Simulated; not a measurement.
**SiGe₃O₈ (monoclinic HfO2 sites, P2): the band gap by level of theory**

All numbers come from a PAW code. Values at 0 K without nuclear motion; no magnetic order is allowed, and the phase may be a hypothetical one.

A 12-atom cell of SiGe₃O₈ built on monoclinic HfO2 (relaxed group P2), relaxed with r2SCAN. It is monoclinic, P2 (No. 3); a = 4.251 Å, b = 5.255 Å, c = 4.698 Å, β = 90.6° in the conventional setting, 8.74 Å³ an atom. Around Si lie 6 O at 1.77–1.84 Å; around Ge lie 6 O at 1.86–1.92 Å; around Ge lie 6 O at 1.85–1.91 Å; around Ge lie 6 O at 1.85–1.96 Å; around O lie 1 Si at 1.77 Å and 2 Ge at 1.89–1.96 Å; around O lie 1 Si at 1.79 Å and 2 Ge at 1.86–1.91 Å; around O lie 3 Ge at 1.85–1.92 Å; around O lie 1 Si at 1.84 Å and 2 Ge at 1.87 Å.

```
Si Ge O
1.0
     4.68256   -0.02400    0.37609
    -0.02473    4.25073   -0.00311
    -0.42067    0.00139    5.23775
Si Ge O
1 3 8
Cartesian
  0.8833 2.1203 3.5165
  3.1350 4.2339 4.6637
  3.3537 2.1078 2.0968
  1.1044 -0.0058 0.9191
  1.5483 3.2085 4.7496
  2.3827 1.1524 3.4409
  2.6745 0.9601 0.8150
  1.7639 3.0857 2.2204
  0.2207 1.1542 2.0969
  4.2287 3.2549 0.9392
  4.0977 3.0640 3.5781
  0.0299 1.0327 4.6282
```

On this one geometry the levels give:
```csv
level,k mesh,gap (eV),kind,edges,least direct gap (eV)
PBE,6×6×6,2.78,direct,Γ,2.78
PBE+SOC,6×6×6,2.78,direct,Γ,2.78
r2SCAN,6×6×6,3.51,direct,Γ,3.51
HSE06,4×4×4,4.69,direct,Γ,4.69
PBE0,4×4×4,5.42,direct,Γ,5.42
```
PBE: smearing of 0.02 eV; the others have fixed occupations.
Wave cutoffs: 420 eV, 500 eV (r2SCAN).

With HSE06 the gap is 4.69 eV and direct, at Γ. Spin-orbit coupling changes the PBE gap by +0.001 eV, to 2.78 eV.

r2SCAN covers 38 % of the step from PBE to HSE06. Spin-orbit coupling moves the least or the direct gap by up to 0.01 eV, so it can be left out where a tenth of an eV counts. All these functionals give a gap of the same kind, direct.

Only the levels marked +SOC include spin-orbit coupling.

The meshes of the hybrids are coarse, so their gaps aren't converged to the digits shown.

Run times: 7 timed runs behind this (inputs of 12 atoms) needed 4.5 to 72 s of wall time each (median 36 s), on one NVIDIA H100 GPU, with 2 threads of AMD EPYC 7R13 (Zen 3). Among them: PBE band structure, 4.5 s; r2SCAN single point, 5.8 s; r2SCAN relaxation, 36 s; PBE relaxation, 45 s; HSE06 single point, 69 s; PBE0 single point, 72 s. The times give a sense of scale, and aren't a controlled comparison. The hosts were shared, so the times are rough. The program was a development build.
